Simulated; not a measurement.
Level: PBE, no spin polarisation; 420 eV; 6×6×6 Γ-centred mesh; fermi-dirac occupations (width 0.1 eV); the program, fixed geometry.

Computed maps in the lattice plane spanned by a (left to right, 5.01 Å, 15 points from zero) and b (bottom to top, 5.01 Å, 15 points from zero), 120° apart, at height 0.240 along c. The fields are smooth PAW ones with compensation charges, not the true ones near nuclei.

Valence density. Digits on a logarithmic scale: 0 up to 0.03 e/Å³, each further digit a factor of 1.6, 9 from 1.3 e/Å³ up:
```
557999963124455
446999632356765
345665323699974
223332136999964
112211259999952
233321369999631
566532369996323
999632356653236
999631233321369
999521122112599
996422333213699
974345665323699
654469996323567
555799996312445
556999995212345
```

ELF. Ten even steps from '0' (0.01) to '9' (0.82):
```
006988971001100
017999810167630
016886102899961
001210018988971
000000069848960
011100189889810
578610179998201
999820157861017
889810011100189
489600000000698
897100121001898
961016886102899
300179998101676
000698897100110
103984895000000
```

Task: The cell is Li2HfF6. Which atoms lie within 0.2 Å of this plane, and where (fractions of a and b)?

Result: F at (0.33, 0.00), F at (0.00, 0.33), F at (0.67, 0.67). The whole cell:
```
F Li Hf
1.0
     5.00775    0.00000    0.00000
    -2.50388    4.33684    0.00000
     0.00000    0.00000    4.68597
F Li Hf
6 2 1
Direct
  0.33300 0.00000 0.24000
  0.00000 0.33300 0.24000
  0.66700 0.66700 0.24000
  0.00000 0.66700 0.76000
  0.66700 0.00000 0.76000
  0.33300 0.33300 0.76000
  0.33330 0.66670 0.50000
  0.66670 0.33330 0.50000
  0.00000 0.00000 0.00000
```

Origin: a known structure type with other elements, at an estimated volume, so it need not be a known compound.

The run behind this (9 atoms in its input) needed 66 s on one thread (processor not recorded). The program was a development build.
